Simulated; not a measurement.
**Run, YbIn2Au**

Input file of the program:

```yaml
crystal:
  lattice:
    - [4.524735, -0.172845, 0.139495]
    - [2.466415, -5.431343, -0.121815]
    - [-0.231074, -0.2688, -7.426433]
  atoms:
    - { symbol: Au, position: [0.765228, 0.42995, 0.72339] }
    - { symbol: Au, position: [0.219652, 0.571002, 0.261298] }
    - { symbol: In, position: [0.355974, 0.247682, 0.956527] }
    - { symbol: In, position: [0.6166, 0.717486, 0.437925] }
    - { symbol: In, position: [0.65837, 0.758419, 0.055576] }
    - { symbol: In, position: [0.356104, 0.252884, 0.558003] }
    - { symbol: Yb, position: [0.047205, 0.861859, 0.751753] }
    - { symbol: Yb, position: [0.955501, 0.139418, 0.215071] }
kpoints:
  mp_grid: { grid: [5, 4, 3], shift: [0.0, 0.5, 0.5] }
magnetization:
  spin_polarized: true
scf:
  occupations: { method: fermi_dirac, width: 0.0149 }
  lower_state_search: "off"
  max_iter: 200
hamiltonian:
  pseudopotentials: { kind: paw }
  xc: r2scan
basis:
  ecutwfc: 500
  fft_grid_basis: typed
output:
  forces: true
  stress: true
  eigenvalues: true
  bader: true
  populations: true
  elf: true
  write_potential: true
  volumetric_format: npy
  dos:
    e_range: [-12, 8]
    de: 0.05
    projected: { site_lists: { Au: [Au], In: [In], Yb: [Yb] } }
checkpoint:
  read: saved_state
```

Run as

```sh
dft run input.yaml --threads 1 --pin off --max-ram 2560MiB --backend cpu --events-out ev --progress --plain --runs-dir out
```

The run starts from an earlier solution of this cell. The state carries no moments; the state need not be the lowest.

Parts of the output:

```
Yb: projections on atomic orbitals take those of the free atom [Kr 4d10] 4f14 5s2 5p6 5d0 6s2, of charge +0.00 (hamiltonian.pseudopotentials.projection_atoms); the dataset's partial waves leave at most 1.5e-4 of an orbital's norm unspanned inside its sphere
Pseudopotentials: kind: paw
Pseudopotential: Au, paw, valence charge 19, recommended cutoff 500 eV (meta_gga), Au.paw
Pseudopotential: In, paw, valence charge 13, recommended cutoff 500 eV (meta_gga), In.paw
Pseudopotential: Yb, paw, valence charge 24, recommended cutoff 500 eV (meta_gga), Yb.paw
Functional definition: r2SCAN
  exchange = r2scan_x(k0 = k0, k1 = k1, a1 = a1)
  correlation = r2scan_c
Crystal: 8 atoms, lattice volume = 178.921 Å³
Basis set: ecut = 500 eV, 4559 PW (Γ), exchange–correlation on 144×180×240 points (64 copies of the dense FFT grid, shifted against one another)
Bands: 83, of which v1, the nominal top of the filled ones, is band 69 counted from 1 (68 counted from 0)
Symmetry: 1 space group operations
Space group: P1 (ITA 1), of the structure as read, at distance tolerance 5.6e-5 Å
k-points: 30 of 60 (time reversal used)
Initial density: read from a saved state, or passed on in memory by an earlier SCF of this step, an earlier step, the calling program or the single point that the run made first
Functional: x = r2scan, c = r2scan; τ floored in thin density (d = 2e-4 eV/Å³)
SCF iter   1: F=-76389.6545 eV  Δρ=8.38e-4  dr2=1.69e-3  dr2_τ=3.52e-3  dr2_m=2.00e-7  M=0.000 μB ∫|m|=0.001 μB
SCF iter   2: F=-76389.6547 eV  Δρ=9.18e-4  dr2=4.12e-3  dr2_τ=8.96e-5  dr2_m=1.08e-7  M=0.000 μB ∫|m|=0.001 μB  recentre
SCF iter   3: F=-76389.6597 eV  Δρ=6.24e-4  dr2=7.05e-4  dr2_τ=1.08e-4  dr2_m=1.27e-7  M=0.000 μB ∫|m|=0.001 μB
SCF iter   4: F=-76389.6593 eV  Δρ=4.91e-4  dr2=8.73e-4  dr2_τ=4.74e-5  dr2_m=5.97e-8  M=0.000 μB ∫|m|=0.001 μB
SCF iter   5: F=-76389.6592 eV  Δρ=3.80e-4  dr2=8.56e-4  dr2_τ=1.81e-5  dr2_m=2.16e-8  M=0.000 μB ∫|m|=0.000 μB
SCF iter   6: F=-76389.6602 eV  Δρ=1.10e-4  dr2=8.61e-5  dr2_τ=1.32e-6  dr2_m=4.75e-9  M=0.000 μB ∫|m|=0.000 μB
SCF iter   7: F=-76389.6602 eV  Δρ=8.64e-5  dr2=4.66e-5  dr2_τ=7.49e-7  dr2_m=6.42e-10  M=0.000 μB ∫|m|=0.000 μB
SCF iter   8: F=-76389.6603 eV  Δρ=4.01e-5  dr2=9.75e-6  dr2_τ=1.74e-7  dr2_m=4.96e-10  M=0.000 μB ∫|m|=0.000 μB
SCF iter   9: F=-76389.6603 eV  Δρ=3.17e-5  dr2=8.26e-6  dr2_τ=1.69e-8  dr2_m=9.46e-11  M=0.000 μB ∫|m|=0.000 μB
SCF iter  10: F=-76389.6603 eV  Δρ=7.10e-6  dr2=4.06e-7  dr2_τ=4.50e-9  dr2_m=4.28e-11  M=0.000 μB ∫|m|=0.000 μB
SCF iter  11: F=-76389.6603 eV  Δρ=4.64e-6  dr2=1.96e-7  dr2_τ=8.89e-10  dr2_m=2.39e-11  M=0.000 μB ∫|m|=0.000 μB
SCF iter  12: F=-76389.6603 eV  Δρ=9.77e-6  dr2=7.84e-7  dr2_τ=1.58e-10  dr2_m=1.50e-11  M=0.000 μB ∫|m|=0.000 μB  recentre
SCF iter  13: F=-76389.6603 eV  Δρ=6.45e-7  dr2=5.69e-9  dr2_τ=7.84e-11  dr2_m=8.05e-12  M=0.000 μB ∫|m|=0.000 μB
Magnetization: 0.0000 μB (69.0000 up, 69.0000 down)
Absolute magnetization: 0.0000 μB (∫|ρ↑−ρ↓|, with the PAW one-centre terms)
Spin contamination: 0.0000 ħ² per cell (⟨S²⟩ above its minimum at these occupations)
Per-site moments (μB) at R_I (Å): [(1.084e-7, 1.0436), (1.620e-7, 1.0839), (2.732e-7, 1.0968), (1.273e-7, 1.0436), (2.008e-7, 1.0839), (1.936e-7, 1.1144), (5.708e-6, 1.2514), (5.210e-6, 1.2217)]
Free energy (F): -76389.6603 eV
Harris-Foulkes:  -76389.6603 eV  (|F-HF|=4.34e-9)
Internal energy: -76389.6568 eV  (E = F + TS)
E sigma→0 (E₀):  -76389.6585 eV
Entropy (-TS):   -0.0035 eV (-0.443 meV/atom)
Fermi energy:    14.6297 eV
--- Per-component energies (eV) ---
  E_band       = -447.1620
  E_kinetic    = 2905.4133
  E_local      = -20037.0427  (includes V_loc(G=0)·N_el)
  E_nonlocal   = 2699.9154
  E_hartree    = 8574.3761
  E_xc         = -1571.6930
  E_vxc        = -1515.6412  (∫ρ·V_xc dr)
  E_paw        = -50919.1724  (= ΣΔE_a)
  E_vpaw       = -1750.7366  (= ΣTr[D̂ρ^β])
  E_aug_tail   = 0.0015  (compensation charges beyond the density's cutoff)
  E_vtau       = 102.1755  (kinetic-family band-sum trace: ∫τ·v_τ [+ j·A + Jᵃ·Aᵃ] dr)
  E_ewald      = -18046.6628
  E_core_change = 5.2079  (= ΣΔE_core)
  E_smearing   = -0.0035  (= −TS)
--- Stress (GPa, compression-positive) ---
        6.0783       2.2707      -3.5052
        2.2707       6.1942      -5.2121
       -3.5052      -5.2121       7.0241
  P = ⅓ Tr σ = 6.4322 GPa (64.322 kbar)
```

Origin: a strained cell with displaced atoms, so it need not be a known compound. Caveats: the k mesh is coarse if the cell is a metal; atoms or cell far from equilibrium; f levels without a U or exact exchange are poorly placed.

Run time, from a saved density: 9.2 min on 1 thread of Arm Neoverse V1, on a shared host, peak memory 1.3 GiB.
